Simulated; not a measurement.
# CsBr, a known structure type with other elements, at an estimated volume

```yaml
crystal:
  lattice:
    - [0.00000, 3.51494, 3.51494]
    - [3.51494, 0.00000, 3.51494]
    - [3.51494, 3.51494, 0.00000]
  atoms:
    - { symbol: Br, position: [0.00000, 0.00000, 0.00000] }
    - { symbol: Cs, position: [0.50000, 0.50000, 0.50000] }
```

Single point with r2SCAN, no spin polarisation. Cutoff 500 eV, PAW datasets, 6×6×6 Γ-centred k mesh, fermi-dirac filling (width 0.1 eV).

Problem. What do density and ELF say about some of the short contacts?

Solution. Br–Cs at 3.51 Å: least valence density 0.09 e/Å³ and ELF 0.06 there, a closed-shell (ionic or weak) contact. Both are smooth PAW fields, read partly inside the augmentation spheres.

Problem. Is the cell too large or too small?

Solution. The pressure is 2.0 GPa (compression positive), so with the atoms held at these fractions the cell would first expand.

Problem. What is the formation energy?

Solution. -1.99 eV an atom against the elements' usual phases (free molecules for gases, crystals otherwise, with no correction for O₂ or N₂), so it is bound against them; other compounds may still compete. Relaxing would lower it.

Problem. Which element gives electrons and which takes them?

Solution. Bader charges in e: Cs +0.82, Br -0.82. In the mean Cs gives up most and Br takes most.

Problem. What is the band gap?

Solution. The gap is 5.21 eV, indirect (the least direct gap found is 5.23 eV).

Origin: a known structure type with other elements, at an estimated volume, so it need not be a known compound.

Time and hardware: the run behind this (2 atoms in its input) took 11 s (wall time) on one thread (processor not recorded). The program was a development build.
